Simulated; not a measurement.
**Be started on a Ti site in cubic perovskite SrTiO3, 40 atoms, charge −1**

All numbers come from an electronic-structure code (PAW, plane waves, no spin–orbit coupling) at the single k point (¼, ¼, ¼) without its symmetry partners. The atoms were relaxed with PBEsol in a fixed cell; other functionals are single points on those atoms unless said otherwise. The valence top and gap of the host come from its small cell on a dense mesh, with the band extrema sought between the mesh points, lined up by the mean potential, PBEsol gap 1.85 eV, r²SCAN gap 2.29 eV. The charge correction uses an assumed dielectric constant of 300.

Cell: a = 7.783 Å, b = 7.783 Å, c = 7.783 Å, α = 90.00°, β = 90.00°, γ = 90.00°.

Nearest atoms after relaxation, from the placed atom (for vacancies from the middle of the vacant sites): O at 1.62 Å, O at 1.62 Å, O at 1.62 Å, O at 2.41 Å, O at 2.41 Å, O at 2.42 Å, Sr at 2.87 Å, Sr at 3.12 Å.

Chemical potentials μ are those of reference phases of the elements at zero temperature by the same functional (the usual solids, diamond for C, grey Sn, and the molecules H2, N2, O2, F2, Cl2, Br2 and S8).

```csv
functional,E(defect) − E(host) − Σ nμ + q·E_VBM (eV),monopole (eV),alignment (eV),formation energy at E_F = VBM (eV),moment (μB),"wall time, shared host"
PBEsol,6.75,0.01,0.05,6.81,1.0,30 s on NVIDIA H100 (relaxation)
r²SCAN,7.49,0.01,0.06,7.56,1.0,110 s on 2 threads of EPYC 7R13
```

Q: How does the monopole term follow by hand for this cubic cell?

A: q²·α·e²/(4πε₀)/(2εL) with the Madelung constant α = 2.837 and e²/4πε₀ = 14.40 eV·Å: 1 × 2.837 × 14.40 / (2 × 300 × 7.783) = 0.01 eV.

The charge may sit partly in a band of the host, at the cell's one k point and not at the band edge; then the formation energy is too high and the charge correction doesn't apply as it stands.

PBEsol tends to spread a hole over several anions where a hybrid would trap it on one, and single points on PBEsol atoms lack that distortion.

All elements are taken at their own reference at once; growth conditions shift these energies, within the limits that competing phases set.

The ideal cubic host may itself distort, and that gain is in these energies.

One k point and a cell of this size can leave errors of several tenths of an eV in such numbers.
